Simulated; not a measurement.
Level of theory: DFT PBE, scalar-relativistic, plane waves, PAW, and for the lanthanide a 4f-in-core norm-conserving potential. Each cell gets a short relaxation within its symmetry: 660 eV, a coarse mesh through Γ, smearing of 0.2 eV, at most 16 steps to 0.08 eV/Å and 0.8 GPa. No spin polarisation. Energies are free energies per atom, good to about 0.1 eV/atom between metallic cells, end volumes are rough, and groups of ends are read at 0.1 Å.

Two unrelaxed guesses for Pr4Hg:

A.

Space group P6/mmm (No. 191). a = 5.724 Å, b = 5.724 Å, c = 5.078 Å, α = 90.00°, β = 90.00°, γ = 120.00°
| atom | site | symmetry | x | y | z |
| --- | --- | --- | --- | --- | --- |
| Pr | 3g | mmm | 0.5000 | 0.0000 | 0.5000 |
| Pr | 1b | 6/mmm | 0.0000 | 0.0000 | 0.5000 |
| Hg | 1a | 6/mmm | 0.0000 | 0.0000 | 0.0000 |

B.

Space group P-3m1 (No. 164). a = 3.609 Å, b = 3.609 Å, c = 11.604 Å, α = 90.00°, β = 90.00°, γ = 120.00°
```tsv
atom	site	symmetry	x	y	z
Pr	2d	3m.	0.3333	0.6667	0.8659
Pr	2d	3m.	0.3333	0.6667	0.3768
Hg	1a	-3m.	0.0000	0.0000	0.0000
```

Task: Does the order of the two change on relaxation?

Result: As given, B is lower by 0.68 eV/atom. Relaxed, B is lower by 0.80 eV/atom, so the order holds. A goes from P6/mmm at 28.8 Å³/atom to P6/mmm at 49.0 Å³/atom and gains 1.13 eV/atom. B goes from P-3m1 at 26.2 Å³/atom to P-3m1 at 34.1 Å³/atom and gains 1.25 eV/atom. The closest pair in A goes from Pr–Hg at 2.54 Å to Pr–Hg at 2.88 Å. The closest pair in B goes from Pr–Hg at 2.60 Å to Pr–Hg at 3.28 Å. At the end: counting all near atoms (those within 1.25 times the shortest distance at each site; a plus sign parts nearer from farther groups; a slash parts the counts of unlike sites), A has Pr 6/2+6, Hg 2 and B has Pr 12/3+9, Hg 6+6.

Spin–orbit coupling, which can matter for Hg, is left out.

The lanthanide is trivalent by construction, without f bands, f moments or other valences.

Cost: of two of the runs behind this (PBE cell relaxation; inputs of 5 atoms), the shorter took 44 s of wall time and the longer 45 s, on one thread of Intel Xeon 6975P-C (Granite Rapids). Launch command: `dft run input.yaml --threads 1 --pin off --max-ram 2816MiB --backend cpu --events-out ev --progress --plain --runs-dir out`. The hosts were shared, so the times are rough. The program was a development build.
